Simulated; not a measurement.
**Gd$_{2}$YN$_{3}$ (P-3m1) at 2 levels of theory**

One geometry, relaxed with PBE; plane waves with PAW potentials, scalar-relativistic. Collinear spin, ending at 14.0 μB a primitive cell. Gaps are the least over mesh and band path; pressure is positive in compression.

```cif
data_structure
_symmetry_space_group_name_H-M 'P-3m1'
_symmetry_Int_Tables_number 164
_cell_length_a 3.5057
_cell_length_b 3.5057
_cell_length_c 8.5914
_cell_angle_alpha 90.000
_cell_angle_beta 90.000
_cell_angle_gamma 120.000
_cell_volume 91.44
loop_
_atom_site_label
_atom_site_type_symbol
_atom_site_symmetry_multiplicity
_atom_site_Wyckoff_symbol
_atom_site_fract_x
_atom_site_fract_y
_atom_site_fract_z
_atom_site_occupancy
Y1 Y 1 a 0.00000 0.00000 0.00000 1
Gd1 Gd 2 d 0.33333 0.66667 0.33189 1
N1 N 2 d 0.66667 0.33333 0.16402 1
N2 N 1 b 0.00000 0.00000 0.50000 1
```

```csv
level,cutoff (eV),k mesh,gap (eV),pressure (GPa),largest moment (μB)
PBE,420,12×12×4,0,0.0,6.85
```

What comes out on the same cell with r2SCAN?

```
 level  cutoff (eV)   k mesh  gap (eV)  pressure (GPa)  largest moment (μB)
r2SCAN          500  12×12×4         0            -1.0                 6.92
```

The state reached may not be the lowest one. Spin-orbit coupling matters for the bands of heavy elements and is left out.

The cell was found from a proposed guess, not taken from experiment. The 4f shell has no Hubbard U here.

Cost: 4 of the runs behind this (inputs of 6 atoms) took 31 s to 5.9 min of wall time each, on one thread of Intel Xeon Platinum 8259CL (Skylake/Cascade Lake). Among them: PBE cell relaxation (2 runs), 31 s to 5.9 min each; r2SCAN single point, 5.1 min. The times give a sense of scale, and aren't a controlled comparison. The hosts were shared, so the times are rough. The program was a development build.
